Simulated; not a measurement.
Structure: BaSrO2 as one 4-atom ordering (P4/mmm) on the rocksalt lattice, at its r2SCAN minimum. Space group P4/mmm (No. 123), tetragonal; a = 3.800 Å, c = 5.368 Å in the conventional setting, 19.38 Å³ an atom. Sr is surrounded by 6 O at 2.68–2.69 Å; O is surrounded by 2 Sr at 2.68 Å and 4 Ba at 2.69 Å; Ba is surrounded by 6 O at 2.68–2.69 Å; O is surrounded by 2 Ba at 2.68 Å and 4 Sr at 2.69 Å.

```
CELL_PARAMETERS angstrom
3.79957 0.00000 0.00000
0.00000 3.79957 0.00000
0.00000 0.00000 5.36847
ATOMIC_POSITIONS crystal
Sr 0.00000 0.00000 0.00000
O 0.00000 0.00000 0.50000
Ba 0.50000 0.50000 0.50000
O 0.50000 0.50000 0.00000
```

3 runs of a PAW code on this cell differ in the functional (and in the settings that go with it). Levels are in eV from each run's valence top; v1 is the last filled band, c1 the first empty one.

Run A, mean stress -0.4 GPa (compression positive):

| point | v4 | v3 | v2 | v1 | c1 | c2 |
| --- | --- | --- | --- | --- | --- | --- |
| Γ | -0.82 | -0.40 | -0.40 | -0.34 | 3.59 | 4.50 |
| X | -1.75 | -1.58 | -1.19 | -0.44 | 6.34 | 6.54 |
| M | -0.85 | -0.28 | 0.00 | 0.00 | 3.61 | 3.61 |
| Z | -0.93 | -0.93 | -0.47 | -0.47 | 4.49 | 4.86 |
| R | -1.91 | -1.84 | -1.72 | -1.65 | 6.75 | 6.85 |
| A | -1.35 | -1.35 | -0.07 | -0.07 | 6.16 | 6.16 |

Run B, mean stress -0.5 GPa (compression positive):

| point | v4 | v3 | v2 | v1 | c1 | c2 |
| --- | --- | --- | --- | --- | --- | --- |
| Γ | -0.82 | -0.40 | -0.40 | -0.35 | 4.32 | 5.21 |
| X | -1.77 | -1.60 | -1.20 | -0.45 | 7.09 | 7.29 |
| M | -0.85 | -0.28 | 0.00 | 0.00 | 4.34 | 4.34 |
| Z | -0.94 | -0.94 | -0.47 | -0.47 | 5.23 | 5.60 |
| R | -1.94 | -1.86 | -1.74 | -1.66 | 7.51 | 7.61 |
| A | -1.37 | -1.37 | -0.07 | -0.07 | 6.92 | 6.92 |

Run C, mean stress +1.4 GPa (compression positive):

| point | v4 | v3 | v2 | v1 | c1 | c2 |
| --- | --- | --- | --- | --- | --- | --- |
| Γ | -0.80 | -0.37 | -0.37 | -0.30 | 2.24 | 3.12 |
| X | -1.61 | -1.53 | -1.17 | -0.41 | 4.89 | 4.98 |
| M | -0.84 | -0.24 | 0.00 | 0.00 | 2.26 | 2.26 |
| Z | -0.91 | -0.91 | -0.43 | -0.43 | 3.12 | 3.40 |
| R | -1.76 | -1.69 | -1.66 | -1.60 | 5.20 | 5.32 |
| A | -1.30 | -1.30 | -0.07 | -0.07 | 4.72 | 4.72 |

**Question.** Match the runs to PBE, HSE06, PBE0.

**Answer.** A is HSE06, B is PBE0, C is PBE. In order of the gap: PBE 2.24, HSE06 3.59, PBE0 4.32 eV.

Spin-unpolarised throughout. Whether this structure exists isn't addressed.

The runs are scalar-relativistic, without spin-orbit coupling.

The program warns that its thresholds are loose for a hybrid's stress.

The meshes of the hybrids are coarse, so their gaps aren't converged to the digits shown.

Wall times with 4 atoms in the input: PBE band structure, 4.4 s; PBE relaxation, 12 s; r2SCAN relaxation, 19 s; HSE06 single point, 50 s; PBE0 single point, 50 s. They ran on 2 threads of Arm Neoverse V2. Launch command: `dft run input.yaml --threads 2 --pin off --max-ram 2211MiB --backend cpu --events-out ev --progress --plain --runs-dir out`. The times give a sense of scale, and aren't a controlled comparison. The hosts were shared, and the program was a development build.
